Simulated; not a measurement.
## Al5Co3Ru2: stable or not

The structure comes from a generated guess, relaxed at this level; another structure or a mixture of phases may lie lower.

These are results of DFT PBE, scalar-relativistic, plane waves, PAW, not measurements. Cutoff 420 eV, Γ-centred 12×12×4 mesh (10-atom cell), Gaussian smearing of 0.10 eV, no spin polarisation.

```cif
data_structure
_symmetry_space_group_name_H-M 'P4/mmm'
_symmetry_Int_Tables_number 123
_cell_length_a 2.9235
_cell_length_b 2.9235
_cell_length_c 14.5708
_cell_angle_alpha 90.000
_cell_angle_beta 90.000
_cell_angle_gamma 90.000
_cell_volume 124.54
loop_
_atom_site_label
_atom_site_type_symbol
_atom_site_symmetry_multiplicity
_atom_site_Wyckoff_symbol
_atom_site_fract_x
_atom_site_fract_y
_atom_site_fract_z
_atom_site_occupancy
Al1 Al 2 g 0.00000 0.00000 0.59755 1
Al2 Al 2 g 0.00000 0.00000 0.80548 1
Al3 Al 1 a 0.00000 0.00000 0.00000 1
Co1 Co 2 h 0.50000 0.50000 0.90446 1
Co2 Co 1 d 0.50000 0.50000 0.50000 1
Ru1 Ru 2 h 0.50000 0.50000 0.70190 1
```

The zero of energy is the elements' standard structures at the same level; no fitted shifts are applied.

Q: These tests were run: energy against the elements; random kick, then relaxation without symmetry; phonons at Γ. What do they show?

A:

```json
{"test": "energy against the elements", "result": "−0.60 eV/atom"}
{"test": "random kick, then relaxation without symmetry", "result": "returns"}
{"test": "phonons at Γ", "result": "lowest optical mode 88 cm⁻¹"}
```

It fails none of these tests. Other phases of the system weren't compared here, so this isn't yet thermodynamic stability. Phonons away from Γ weren't computed.

Trial moments died out on the coarse mesh, so the last step has no spin; another magnetic start might hold. The kick test ran on a coarse mesh. The run for the phonons used a 12×12×4 k mesh and Fermi–Dirac smearing of 0.15 eV.

Wall time of the runs, where recorded: PBE single point (10 atoms), 27 s; PBE cell relaxation (3 runs, 10 atoms), 94 s to 1.9 min each; PBE phonon run, 15 min. They ran on 4 threads of Intel Xeon at 2.5 GHz (Skylake/Cascade Lake). Launch command: `dft run input.yaml --threads 4 --pin off --max-ram 8192MiB --backend cpu --events-out ev --progress --plain --runs-dir out`. Each time covers all that its run computed. The hosts were shared, so the times are rough. The program was a development build.
